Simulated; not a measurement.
# BaCr2As2 (I4/mmm): equation of state, part 3 of 4

Aim: the bulk modulus of BaCr2As2 (I4/mmm) from energies at several volumes around the relaxed one, with shape and atoms relaxed at each.

DFT PBE, scalar-relativistic, plane waves, PAW. Earlier steps stand in the parts before.

### 4 Scaling the volume by 0.960

input.yaml reads:

```yaml
crystal:
  lattice:
    - [4.0580533294, 0.0, 0.0]
    - [0.0, 4.0580533294, 0.0]
    - [0.0, 0.0, 12.805623764]
  atoms:
    - { symbol: Ba, position: [0.0, 0.0, 0.0] }
    - { symbol: Cr, position: [0.0, 0.5, 0.25], spin: 2.81 }
    - { symbol: Cr, position: [0.5, 0.0, 0.25], spin: -2.81 }
    - { symbol: As, position: [0.0, 0.0, 0.3596296372] }
    - { symbol: As, position: [0.0, 0.0, 0.6403703628] }
    - { symbol: Ba, position: [0.5, 0.5, 0.5] }
    - { symbol: Cr, position: [0.5, 1.0, 0.75], spin: -2.81 }
    - { symbol: Cr, position: [1.0, 0.5, 0.75], spin: 2.81 }
    - { symbol: As, position: [0.5, 0.5, 0.8596296372] }
    - { symbol: As, position: [0.5, 0.5, 1.1403703628] }
basis:
  ecutwfc: 300
  ecutrho_ratio: 4
kpoints:
  mp_grid: { grid: [4, 4, 2] }
hamiltonian:
  xc: pbe
scf:
  occupations: { method: gaussian, width: 0.05 }
output:
  forces: true
  stress: true
  eigenvalues: true
  populations: true
magnetization:
  spin_polarized: true
relax:
  f_tol: 0.01
  max_steps: 40
  cell: { stress_tol: 0.1, fix: [volume] }
```

The run is started by

```sh
dft run input.yaml --threads 2 --pin off --max-ram 5120MiB --backend cpu --events-out ev --progress --plain --runs-dir out
```

What it wrote:

```text
Warning: basis.ecutwfc = 300 eV is below the records' recommended 420 eV, and the density's cutoff is lower with it unless basis.ecutrho_ratio is high enough to keep the records' density cutoff: compare with a run at a higher cutoff
Warning: basis.ecutrho_ratio = 4 (ecutrho = 1200 eV) is below the records' recommended 1680 eV
Warning: RAYON_NUM_THREADS=2 ignored (pool sized by the plan → 2); use --threads N
Engine: dft, aarch64-unknown-linux-gnu
Pseudopotentials: kind: paw
Pseudopotential: Ba, paw, valence charge 10, recommended cutoff 420 eV (normal), Ba.paw
Pseudopotential: Cr, paw, valence charge 14, recommended cutoff 420 eV (normal), Cr.paw
Pseudopotential: As, paw, valence charge 15, recommended cutoff 420 eV (normal), As.paw
Functional definition: PBE
  parameter kappa = 0.804
  parameter beta = 0.06672455060314922
  exchange = pbe_x(kappa = kappa, mu = beta*pi^2/3)
  correlation = pbe_c(beta = beta)
Crystal: 10 atoms, lattice volume = 210.880 Å³
Basis set: ecut = 300 eV, 2489 PW (Γ), exchange–correlation on 48×48×150 points (8 copies of the dense FFT grid, shifted against one another)
Bands: 89, of which v1, the nominal top of the filled ones, is band 68 counted from 1 (67 counted from 0)
Symmetry: 16 space group operations
Space group: P42/mmc (ITA 131), of the structure as read, at distance tolerance 6.0e-5 Å
Magnetic group: BNS 131.446 (UNI 1106), of the structure as read, at distance tolerance 6.0e-5 Å
k-points: 12 of 32
Non-local potential: Ba, projectors of the file, l = 0: 3, l = 1: 2, l = 2: 2, l = 3: 2
Non-local potential: Cr, projectors of the file, l = 0: 3, l = 1: 2, l = 2: 3, l = 3: 1
Non-local potential: As, projectors of the file, l = 0: 2, l = 1: 2, l = 2: 3, l = 3: 1
PAW form: soft (Blöchl's): semilocal exchange-correlation on the pseudo side does not see the compensation charge
PAW one-centre angular grid: Ba, 194 points (default); XC on 64 Gauss nodes
PAW one-centre angular grid: Cr, 590 points (default); XC on 64 Gauss nodes
PAW one-centre angular grid: As, 590 points (default); XC on 64 Gauss nodes
Initial density: superposition of atomic densities (chi_scale 0.1, normalization cell, long waves kept (reshape's long-wave potential 0.02 eV rms))
Starting moments: Σ|m| = 11.24 μB on 4 of 10 sites
Starting magnetic order: antiferromagnet; a translation exchanges its spin sublattices: spin-degenerate at every k-point
Initial wavefunctions: pseudopotential atomic-orbital guess
Functional: x = pbe(κ = 0.804, μ = 0.2195149727645171), c = pbe(β = 0.06672455060314922)
the translation (0.5, 0.5, 0.5) carries every atom to within crystal.symmetry.tolerance of an atom of its element with the starting moment reversed, but both spin channels are solved: the dense FFT box has an odd point count along it
SCF iter   1: F=—  HF=-44842.801983 eV  |F-HF|=—  |Δ(HF+E_count)|=         —  Δρ=5.37e-2 (↑5.37e-2 ↓5.37e-2)  dr2=3.54e1  dr2_m=3.21e-1  M=0.000 μB ∫|m|=10.032 μB  β_m=0.30  ethr=3.10e-3  ⟨swp⟩=7.0  Hψ=8694  notcnv=0  defer=48
Mixer restart at iter 1: flushing history
preconditioner: auto → Kerker (q_TF=auto, 2.536 Å⁻¹)  [metal: Δε(μ)=0.042 eV  Ē_g=8.478 eV  σ=0.050 eV  W_gap=0.43  n_scr=66 (ndim 8)  ℏωp=19.8 eV  f_vac=0.000  D(μ)=5.71/eV (n_scr^D=40)]
spin=Collinear: Kerker preconditioning applied to the charge; magnetization (m = ρ↑ − ρ↓) channel mixes plain (no charge-response kernel on spin).
SCF iter   2: F=—  HF=-44839.867871 eV  |F-HF|=—  |Δ(HF+E_count)|=    2.93e0  Δρ=2.28e-2 (↑2.28e-2 ↓2.28e-2)  dr2=9.65e0  dr2_m=1.73e-2  M=-0.000 μB ∫|m|=10.492 μB  β_m=0.39  ethr=3.10e-3  ⟨swp⟩=3.0  Hψ=4332  notcnv=0  defer=324
preconditioner: auto → Resta (q_TF=auto, 2.536 Å⁻¹)  ε∞=6.7  [insulator: Δε(μ)=0.066 eV  Ē_g=8.314 eV  σ=0.050 eV  W_gap=0.64  n_scr=66 (ndim 8)  ℏωp=19.8 eV  f_vac=0.000  D(μ)=9.01/eV (n_scr^D=74)  ε∞_Penn≈6.7]
spin=Collinear: Resta preconditioning applied to the charge; magnetization (m = ρ↑ − ρ↓) channel mixes plain (no charge-response kernel on spin).
SCF iter   3: F=—  HF=-44838.335877 eV  |F-HF|=—  |Δ(HF+E_count)|=    1.53e0  Δρ=1.30e-2 (↑1.30e-2 ↓1.30e-2)  dr2=9.21e-1  dr2_m=1.07e-1  M=-0.000 μB ∫|m|=10.993 μB  β_m=0.67  ethr=3.10e-3  ⟨swp⟩=2.8  Hψ=3009  notcnv=0  defer=318
SCF iter   4: F=—  HF=-44838.334696 eV  |F-HF|=—  |Δ(HF+E_count)|=   1.18e-3  Δρ=3.64e-3 (↑3.64e-3 ↓3.64e-3)  dr2=6.79e-2  dr2_m=1.20e-2  M=-0.000 μB ∫|m|=11.244 μB  β_m=0.81  ethr=6.77e-4  ⟨swp⟩=2.2  Hψ=3858  notcnv=0  defer=318
SCF iter   5: F=—  HF=-44838.387983 eV  |F-HF|=—  |Δ(HF+E_count)|=         —  Δρ=6.03e-3 (↑6.01e-3 ↓6.03e-3)  dr2=3.05e-2  dr2_m=6.50e-2  M=-0.000 μB ∫|m|=11.883 μB  β_m=0.81  ethr=5.00e-5  ⟨swp⟩=2.0  Hψ=3570  notcnv=0  defer=318
SCF iter   6: F=—  HF=-44838.373970 eV  |F-HF|=—  |Δ(HF+E_count)|=   1.40e-2  Δρ=2.12e-3 (↑2.12e-3 ↓2.10e-3)  dr2=8.04e-3  dr2_m=7.27e-3  M=0.000 μB ∫|m|=12.016 μB  β_m=0.90  ethr=2.24e-5  ⟨swp⟩=2.0  Hψ=3570  notcnv=0  defer=318
SCF iter   7: F=—  HF=-44838.371873 eV  |F-HF|=—  |Δ(HF+E_count)|=   2.10e-3  Δρ=1.04e-3 (↑1.04e-3 ↓9.84e-4)  dr2=6.83e-3  dr2_m=9.13e-4  M=-0.001 μB ∫|m|=11.984 μB  β_m=0.82  ethr=5.91e-6  ⟨swp⟩=2.0  Hψ=3907  notcnv=0  defer=318
SCF iter   8: F=—  HF=-44838.371371 eV  |F-HF|=—  |Δ(HF+E_count)|=   5.02e-4  Δρ=3.47e-4 (↑2.87e-4 ↓3.47e-4)  dr2=8.85e-4  dr2_m=6.71e-5  M=0.001 μB ∫|m|=11.997 μB  β_m=0.77  ethr=5.02e-6  ⟨swp⟩=2.0  Hψ=2423  notcnv=0  defer=318
SCF iter   9: F=—  HF=-44838.371212 eV  |F-HF|=—  |Δ(HF+E_count)|=   1.59e-4  Δρ=1.82e-4 (↑6.95e-5 ↓1.82e-4)  dr2=4.71e-5  dr2_m=2.63e-5  M=-0.002 μB ∫|m|=12.009 μB  β_m=0.72  ethr=6.50e-7  ⟨swp⟩=2.3  Hψ=2984  notcnv=0  defer=318
SCF iter  10: F=—  HF=-44838.371224 eV  |F-HF|=—  |Δ(HF+E_count)|=   1.19e-5  Δρ=1.24e-4 (↑1.24e-4 ↓4.86e-5)  dr2=2.30e-5  dr2_m=1.18e-5  M=0.001 μB ∫|m|=12.011 μB  β_m=0.63  ethr=3.47e-8  ⟨swp⟩=2.1  Hψ=2598  notcnv=0  defer=318
SCF iter  11: F=—  HF=-44838.371225 eV  |F-HF|=—  |Δ(HF+E_count)|=   1.14e-6  Δρ=2.51e-5 (↑1.47e-5 ↓2.51e-5)  dr2=1.41e-6  dr2_m=5.64e-7  M=0.000 μB ∫|m|=12.013 μB  β_m=0.73  ethr=1.69e-8  ⟨swp⟩=2.1  Hψ=3604  notcnv=0  defer=318
SCF iter  12: F=—  HF=-44838.371225 eV  |F-HF|=—  |Δ(HF+E_count)|=   4.34e-8  Δρ=5.37e-6 (↑3.09e-6 ↓5.37e-6)  dr2=7.35e-8  dr2_m=2.16e-8  M=0.000 μB ∫|m|=12.012 μB  β_m=0.86  ethr=1.04e-9  ⟨swp⟩=2.0  Hψ=2439  notcnv=0  defer=318
SCF iter  13: F=-44838.371225 eV  HF=-44838.371225 eV  |F-HF|=4.36e-8  |Δ(HF+E_count)|=   1.04e-8  Δρ=2.81e-6 (↑2.81e-6 ↓1.10e-6)  dr2=4.77e-8  dr2_m=1.67e-9  M=-0.000 μB ∫|m|=12.012 μB  ethr=5.40e-11  ⟨swp⟩=9.9  Hψ=9892  notcnv=0
SCF 1 converged in 13 iterations: F = -44838.371225 eV  dr2 = 4.77e-8
relax step   1: F+E_penalty+E_count = -44838.37122463 eV  Δ(F+E_penalty+E_count) = +0.000e0 eV  max|allowed force component| = 1.073e-1 eV/Å  Δτ_max = 0.0000 Å  P = +2.356 GPa  Ω = 210.880 Å³  fix = [volume]  reactions: volume +2.356 GPa  (13 SCF iters, dr2 threshold 1.00e-7 eV, accepted)
[... from here on, the SCF cycles and remarks between the steps are left out ...]
relax step   2: F+E_penalty+E_count = -44838.37459095 eV  Δ(F+E_penalty+E_count) = -3.366e-3 eV  max|allowed force component| = 3.548e-2 eV/Å  Δτ_max = 0.0084 Å  P = +2.155 GPa  Ω = 210.880 Å³  fix = [volume]  reactions: volume +2.155 GPa  (7 SCF iters, dr2 threshold 7.19e-7 eV, accepted)
relax step   3: F+E_penalty+E_count = -44838.37482263 eV  Δ(F+E_penalty+E_count) = -2.317e-4 eV  max|allowed force component| = 1.263e-2 eV/Å  Δτ_max = 0.0056 Å  P = +2.079 GPa  Ω = 210.880 Å³  energy of the carried Pulay correction = -5.946e-15 eV  fix = [volume]  reactions: volume +2.079 GPa  (8 SCF iters, dr2 threshold 7.87e-8 eV, accepted)
relax step   4: F+E_penalty+E_count = -44838.37489616 eV  Δ(F+E_penalty+E_count) = -7.353e-5 eV  max|allowed force component| = 3.728e-4 eV/Å  Δτ_max = 0.0014 Å  P = +2.093 GPa  Ω = 210.880 Å³  fix = [volume]  reactions: volume +2.093 GPa  (8 SCF iters, dr2 threshold 9.97e-9 eV, accepted)
relax step   5: F+E_penalty+E_count = -44838.37374030 eV  Δ(F+E_penalty+E_count) = +1.156e-3 eV  max|allowed force component| = 1.374e-3 eV/Å  Δτ_max = 0.0000 Å  P = +2.122 GPa  Ω = 210.880 Å³  fix = [volume]  reactions: volume +2.122 GPa  stress off target by 1.21e-1 GPa on what of the cell is left free  SCF on the basis re-selected at this cell (its energy is not comparable with the rows above)  (9 SCF iters)
relax step   6: F+E_penalty+E_count = -44838.37411464 eV  Δ(F+E_penalty+E_count) = -3.743e-4 eV  max|allowed force component| = 6.546e-4 eV/Å  Δτ_max = 0.0001 Å  P = +2.105 GPa  Ω = 210.880 Å³  energy of the carried Pulay correction = +2.193e-4 eV  fix = [volume]  reactions: volume +2.105 GPa  (7 SCF iters, dr2 threshold 3.66e-8 eV, accepted)
relax step   7: F+E_penalty+E_count = -44838.37907105 eV  Δ(F+E_penalty+E_count) = -4.956e-3 eV  max|allowed force component| = 3.207e-4 eV/Å  Δτ_max = 0.0000 Å  P = +2.106 GPa  Ω = 210.880 Å³  fix = [volume]  reactions: volume +2.106 GPa  stress off target by 6.06e-2 GPa on what of the cell is left free  SCF on the basis re-selected at this cell (its energy is not comparable with the rows above)  (9 SCF iters)
basis re-selected at this cell: Δ(F+E_penalty+E_count) = -4.956e-3 eV, ΔP = +0.001 GPa vs the last step (what re-selecting the basis moved, of the pressure what is left beyond the Pulay correction that the steps carried, after the strain that the cell walked since its last selection, with what the two solves' SCF thresholds leave and, on support functions, any second-order correction that the steps lacked; it is no measure of the basis error at this ecutwfc). This SCF's stress stands 6.06e-2 GPa from its target on what of the cell is left free (relax.cell.stress_tol is 1.00e-1 GPa) and its largest allowed force component is 3.21e-4 eV/Å (relax.f_tol is 1.00e-2 eV/Å): within both
SCF converged after 9 iterations
Magnetization: 0.0000 μB (68.0000 up, 68.0000 down)
Absolute magnetization: 12.0021 μB (∫|ρ↑−ρ↓|, with the PAW one-centre terms)
Spin contamination: 5.0639 ħ² per cell (⟨S²⟩ above its minimum at these occupations)
Per-site moments (μB) at R_I (Å): [(-1.3135946412741032e-10, 1.3935107755308322), (2.4720225101082995, 1.0206730731387341), (-2.4720224676520544, 1.0206730731387341), (9.269746813462922e-10, 1.0206730731387341), (9.269746769874607e-10, 1.0206730731387335), (-1.3135912277387373e-10, 1.393510775530833), (-2.472022467652055, 1.0206730731387335), (2.4720225101082995, 1.0206730731387335), (9.269750773407595e-10, 1.0206730731387346), (9.269746726588047e-10, 1.0206730731387348)]
Free energy (F): -44838.379071 eV
Harris-Foulkes:  -44838.379071 eV  (|F-HF|=7.28e-12)
Internal energy: -44838.371178 eV  (E = F + TS)
E sigma→0 (E₀):  -44838.375125 eV
Entropy (-TS):   -0.007893 eV (-0.789 meV/atom)
Fermi energy:    12.192508 eV
--- Per-component energies (eV) ---
  E_band       = -1798.658810
  E_kinetic    = 2131.240935
  E_local      = -16661.837043  (includes V_loc(G=0)·N_el)
  E_nonlocal   = -2219.354077
  E_hartree    = 8207.589957
  E_xc         = -1213.592190
  E_vxc        = -1303.524623  (∫ρ·V_xc dr)
  E_paw        = -22603.910558  (= ΣΔE_a)
  E_vpaw       = -160.371355  (= ΣTr[D̂ρ^β])
  E_aug_tail   = 0.007233  (compensation charges beyond the density's cutoff)
  E_ewald      = -12478.515435
  E_smearing   = -0.007893  (= −TS)
  E_closure    = -0.000000  (closes the sum)
  Σ components = -44838.379071   (vs F -44838.379071, Δ=0.00e0)
--- Forces (eV/Å), atoms counted from 1 ---
  atom   1  Ba     0.00000000    -0.00000000     0.00000000
  atom   2  Cr     0.00000000    -0.00000000     0.00000000
  atom   3  Cr    -0.00000000     0.00000000     0.00000000
  atom   4  As     0.00000000     0.00000000     0.00032066
  atom   5  As    -0.00000000    -0.00000000    -0.00032066
  atom   6  Ba    -0.00000000    -0.00000000     0.00000000
  atom   7  Cr     0.00000000    -0.00000000    -0.00000000
  atom   8  Cr    -0.00000000     0.00000000    -0.00000000
  atom   9  As     0.00000000     0.00000000     0.00032066
  atom  10  As    -0.00000000    -0.00000000    -0.00032066
  max |Σ_I F_I| component: 5.42e-20 eV/Å
--- Stress (GPa, compression-positive) ---
        2.076054      -0.000000      -0.000000
       -0.000000       2.076054       0.000000
       -0.000000       0.000000       2.166900
  P = ⅓ Tr σ = 2.1063 GPa (21.063 kbar)
--- Band table (eV; the first three rows and the last of 24) ---
  k-point 0 ↑: bands = ["-60.4509", "-60.4509", "-57.7986", "-57.7986", "-31.8389", "-31.8386", "-31.7769", "-31.7769", "-31.7747", "-31.7747", "-29.2150", "-29.2150", "-29.2133", "-29.2133", "-29.1139", "-29.1137", "-23.1438", "-23.1438", "-23.1417", "-23.1417", "-23.1371", "-23.1371", "-23.1368", "-23.1349", "-23.1349", "-23.1346", "-23.1332", "-23.1332", "-23.1154", "-23.1140", "-23.1114", "-23.1107", "-23.1040", "-23.1036", "-23.1036", "-23.1021", "-15.6064", "-15.6060", "-1.3508", "-1.1688", "-0.6772", "-0.6772", "-0.6563", "-0.6563", "0.3472", "1.1819", "1.2436", "1.9758", "7.1611", "7.9235", "8.5581", "8.9760", "8.9760", "9.0608", "9.1455", "9.1455", "10.0119", "10.0119", "10.2146", "10.2146", "10.3061", "10.3167", "10.8322", "11.3253", "11.5035", "12.2622", "12.6510", "12.8034", "12.8034", "13.0256", "13.0256", "13.2101", "13.3194", "13.5669", "14.0416", "14.3441", "14.3724", "14.6355", "14.7501", "15.1609", "15.1609", "15.3060", "15.3060", "16.2999", "16.5698", "16.6053", "16.9607", "17.1491", "17.2234"]
[... 3 lines left out ...]
--- Relaxed structure (5 steps of the walk, 5 accepted, 2 SCFs on fresh bases) ---
  F+E_penalty+E_count = -44838.37907105 eV   max|allowed force component| = 3.207e-4 eV/Å   (the final SCF, on the basis selected at the relaxed cell)
  cell:  # Å, volume = 210.8804 Å³
    - [4.048801653939071, -1.2802185196065338e-33, -1.4361466397765038e-34]
    - [-1.2802185196065338e-33, 4.048801653939071, -5.245767191216275e-34]
    - [-4.531915193344661e-34, -1.655358260513122e-33, 12.864213363401111]
  atoms:
    - { symbol: Ba, position: [1.6521499271106692e-34, -3.018124639061471e-35, -6.773287689638259e-21] }
    - { symbol: Cr, position: [-4.86054777376338e-34, 0.5, 0.25] }
    - { symbol: Cr, position: [0.5, -1.260641741131334e-36, 0.25] }
    - { symbol: As, position: [2.1831500611455357e-34, -4.35292177672994e-35, 0.36059849658756127] }
    - { symbol: As, position: [1.7530481247492677e-34, -3.833834000969976e-35, 0.6394015034124387] }
    - { symbol: Ba, position: [0.5, 0.5, 0.5] }
    - { symbol: Cr, position: [0.5, 1.0, 0.7499999999999998] }
    - { symbol: Cr, position: [1.0, 0.5, 0.7499999999999998] }
    - { symbol: As, position: [0.5, 0.5, 0.8605984965875612] }
    - { symbol: As, position: [0.5, 0.5, 1.1394015034124385] }
--- Löwdin populations: 10 sites ---
  site symbol       q [e]    m [muB]
     0     Ba      8.3385     0.0000
     1     Cr     13.6807     2.8499
     2     Cr     13.6807    -2.8499
     3     As     15.8236     0.0000
     4     As     15.8236     0.0000
     5     Ba      8.3385     0.0000
     6     Cr     13.6807    -2.8499
     7     Cr     13.6807     2.8499
     8     As     15.8236     0.0000
     9     As     15.8236     0.0000
  spilling = 0.009601 (of n_electrons = 136.000000)
```

It took 67 s on 2 threads of Arm Neoverse V2, shared host; peak memory 0.66 GiB.

Relaxation path:

```csv
step,energy from step 1 (meV/atom),largest force component (eV/Å),pressure (GPa),volume (Å³/atom)
1,0.0,0.107,2.36,21.088
2,-0.3,0.035,2.15,21.088
3,-0.4,0.013,2.08,21.088
4,-0.4,0.000,2.09,21.088
5,-0.3,0.001,2.12,21.088
6,-0.3,0.001,2.10,21.088
7,-0.8,0.000,2.11,21.088
```

Step 1 is the start. Step 5 repeats a cell on a basis chosen anew, so the energy can jump there without a move. Step 7 repeats the geometry before it on a plane-wave basis chosen anew for the final cell, which shifts the energy by -0.5 meV/atom. The run keeps the 16 symmetry operations that it found, so it can't reach a distortion that breaks them.

Read off: volume 21.088 Å³/atom, pressure 2.11 GPa, no gap, moments in the atoms' spheres Cr 2.47, -2.47 μB.

[end of part 3 of 4]
